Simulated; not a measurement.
Computed with DFT PBE, scalar-relativistic, plane waves, PAW. All cells share a 420 eV cutoff and Γ-centred k meshes spaced at most about 0.3 Å⁻¹ (2π included). No spin polarisation.

All energies are static (0 K, no zero-point motion).

Question: Order these relaxed structures of Ga2SnSe4 by energy, lowest first, with the energy over the lowest of them.
A.

```xyz
7
Lattice="-3.8308 3.8308 3.1467 3.8308 -3.8308 3.1467 3.8308 3.8308 -3.1467" Properties=species:S:1:pos:R:3 pbc="T T T"
Ga    3.8308    0.0000    0.0000
Ga    0.0000    3.8308    0.0000
Sn    0.0000    0.0000    0.0000
Se    5.1605   -1.3297    1.5733
Se    2.5012    1.3297    1.5733
Se    1.3297    5.1605    1.5733
Se   -1.3297    2.5012    1.5733
```

B.

```xyz
7
Lattice="-2.7865 2.7865 6.8386 2.7865 -2.7865 6.8386 2.7865 2.7865 -6.8386" Properties=species:S:1:pos:R:3 pbc="T T T"
Ga    2.7865    0.0000    3.4193
Ga    0.0000    2.7865    3.4193
Sn    0.0000    0.0000    0.0000
Se   -1.2376    1.2376    8.7837
Se    1.2376   -1.2376    8.7837
Se    1.5489    1.5489   -1.9451
Se    1.2376    1.2376    4.8935
```

Answer: A (0 meV/atom), B (60 meV/atom). Forms: A I422; B I-42m. Counting Se atoms around Ga and Sn (those within 1.25 times the shortest such distance or 1.15 times the sum of covalent radii, 1.27 where that leaves under three; the shortest distance is added where it exceeds 1.18 times the sum of covalent radii): A has Ga 4, Sn 8 from 3.2 Å; B has Ga 4, Sn 4. Both come from invented guesses.

Cells relaxed within their symmetry can be saddle points. Some candidate types were left out of the draw beforehand, so a known form may be missing.
